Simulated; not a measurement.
## Energy ranking of SnH structures

These are results of an electronic-structure code, DFT PBE, scalar-relativistic, plane waves, PAW, not measurements. Settings: cutoff 420 eV, Γ-centred meshes spaced at most about 0.3 Å⁻¹, and about 0.25 Å⁻¹ or finer for metals (2π included), Gaussian smearing. No spin polarisation.

Formation energies are uncorrected and refer to the elements' standard structures at the same level (H₂ as a molecule). The references include grey tin.

These are static total energies at zero pressure. The comparison covers the computed candidates alone. For metals, differences of a few meV/atom aren't resolved. No dispersion correction is applied, so the spacing and binding between layers, chains or molecules are poorly described (P-3m1, P6_3mc, R-3), and this can change margins and order among such cells. Kohn–Sham gaps at this level usually fall short of measured ones. With hydrogen, zero-point motion can shift formation energies by some tens of meV/atom.

Invented guesses were relaxed alike, and ends that match in structure were merged. ΔE counts from the first row. Coordination counts H atoms around Sn (those within 1.25 times the shortest such distance or 1.15 times the sum of covalent radii, 1.27 where that leaves under three; a plus sign parts nearer from farther groups; the shortest distance is added where it exceeds 1.18 times the sum of covalent radii). The ends were matched against large subsets of the Crystallography Open Database and the Materials Project, so a missing match doesn't prove that a structure is unreported.

| # | reached from | type and space group | atoms | Å³/atom | coordination | ΔE (meV/atom) | gap on mesh (eV) | in databases |
| --- | --- | --- | --- | --- | --- | --- | --- | --- |
| 1 | a cell proposed by chemical analogy, changed on relaxing | P6/mmm (No. 191) | 4 | 18.5 | Sn 6+6 from 3.2 Å | 0 | 0.00 | no match |
| 2 | a cell proposed by chemical analogy | P-3m1 (No. 164) | 4 | 27.6 | Sn 1 | 59 | 0.14 | no match |
| 3 | a cell proposed by chemical analogy | P6_3mc (No. 186) | 8 | 27.5 | Sn 1 | 59 | 0.18 | no match |
| 4 | random cell | P4/mmm (No. 123) | 2 | 18.5 | Sn 2 | 165 | 0.00 | no match |
| 5 | a cell proposed by chemical analogy | R-3 (No. 148) | 16 | 24.5 | Sn 1 | 217 | 1.35 | no match |
| 6 | litharge type (P4/nmm) | litharge, P4/nmm (No. 129) | 4 | 16.2 | Sn 4 | 294 | 0.00 | no match |
| 7 | AlAs type (F-43m) | zinc blende, F-43m (No. 216) | 2 | 17.3 | Sn 4 | 389 | 0.00 | no match |
| 8 | random cell | rock salt, Fm-3m (No. 225) | 2 | 15.6 | Sn 6 from 2.5 Å | 389 | 0.00 | no match |
| 9 | MnSb type (P6_3/mmc) | anti-nickel arsenide, P6_3/mmc (No. 194) | 4 | 15.4 | Sn 6 from 2.5 Å | 393 | 0.00 | no match |
| 10 | random cell | caesium chloride, Pm-3m (No. 221) | 2 | 15.4 | Sn 8 from 2.7 Å | 498 | 0.00 | no match |

The lowest: Space group P6/mmm (No. 191), hexagonal, a = 5.190 Å, c = 3.181 Å. Sn is surrounded by 3 Sn at 3.00 Å, 2 Sn at 3.18 Å and 6 H at 3.23 Å; H is surrounded by 1 H at 0.76 Å, 1 H at 2.42 Å, 2 H at 3.18 Å and 6 Sn at 3.23 Å. Its energy over the elements is +0.14 eV/atom. A positive value: parting into the elements would lower its energy. An observed structure of this formula, if there is one, may be missing.

```cif
data_structure
_symmetry_space_group_name_H-M 'P 1'
_symmetry_Int_Tables_number 1
_cell_length_a 5.1895
_cell_length_b 5.1895
_cell_length_c 3.1805
_cell_angle_alpha 90.000
_cell_angle_beta 90.000
_cell_angle_gamma 120.000
_cell_volume 74.18
loop_
_atom_site_label
_atom_site_type_symbol
_atom_site_fract_x
_atom_site_fract_y
_atom_site_fract_z
_atom_site_occupancy
Sn1 Sn 0.33333 0.66667 0.00000 1
Sn2 Sn 0.66667 0.33333 0.00000 1
H1 H 0.00000 0.00000 0.38043 1
H2 H 0.00000 0.00000 0.61957 1
```

The second: Space group P-3m1 (No. 164), trigonal, a = 4.727 Å, c = 5.714 Å. Around Sn lies 1 H at 1.74 Å; H has 1 Sn at 1.74 Å. Counting H atoms around Sn, the first has Sn 6+6 from 3.2 Å and the second has Sn 1. The first holds H–H pairs as short as in free H₂ molecules (shortest 0.76 Å); in the second the shortest H–H distance is 3.08 Å. Cells relaxed within their symmetry can be saddle points. Some candidate types were left out of the draw beforehand, so a known form may be missing.
